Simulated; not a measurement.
# Field gradients at the nuclei of SnCl₂

```
Sn Cl
1.0
     4.30007    0.00000    0.00000
    -2.15003    3.72397    0.00000
     0.00000    0.00000    6.66769
Sn Cl
1 2
Direct
  0.00000 0.00000 0.00000
  0.33333 0.66667 0.22282
  0.66667 0.33333 0.77718
```

Atoms are numbered in the order listed.

The structure comes from a relaxation in the same program, started in the CdI2 type, and has space group P-3m1. Whether it is a known phase or the ground state wasn't checked.

All numbers are computed: DFT, PBE, all-electron PAW with datasets made for the crystal, scalar-relativistic; DFT, PBE, PAW with the program's default frozen-core files, scalar-relativistic.

For the crystal-made all-electron datasets (AE datasets): a Γ-centred 12×12×7 k mesh, Fermi–Dirac smearing of 0.05 eV, cutoff 240 eV (chosen by the program for this cell), no spin polarisation. PAW takes a cutoff of 420 eV at this cell. The runs share mesh, smearing and spin set-up.

No spin–orbit coupling: at heavy atoms the gradients can be off by tens of per cent for that reason.

Vzz is the principal value of largest size of the traceless field-gradient tensor, in 10²¹ V/m², and η = (Vxx − Vyy)/Vzz with |Vzz| ≥ |Vyy| ≥ |Vxx|.

```csv
site,site symmetry,"Vzz (η), AE datasets","Vzz (η), PAW"
Sn1,-3m.,4.60 (η = 0.00),4.44 (η = 0.00)
Cl2,3m.,-2.24 (η = 0.00),-2.26 (η = 0.00)
```

The Cartesian tensor at Sn1 from AE datasets, in 10²¹ V/m²:

```
-2.30  0.00  0.00
 0.00 -2.30  0.00
 0.00  0.00  4.60
```

**Question.** With Q(Sn-119, excited state) = -0.132 b and Eγ = 23.875 keV, what Mössbauer quadrupole splitting follows at Sn1 from AE datasets?

**Answer.** ΔEQ = (eQVzz/2)(1 + η²/3)^½ c/Eγ = -0.38 mm/s.

**Question.** Taking Q(Cl-35) = -0.0817 b, what quadrupole coupling constant follows at Cl2 from AE datasets?

**Answer.** Cq = eQVzz/h = 24.180 MHz × -0.0817 × (-2.24) = 4.43 MHz.

Of two timed runs behind this (inputs of 3 atoms), the shorter took 25 s of wall time and the longer 30 s, on one thread (processor not recorded). The program was a development build.
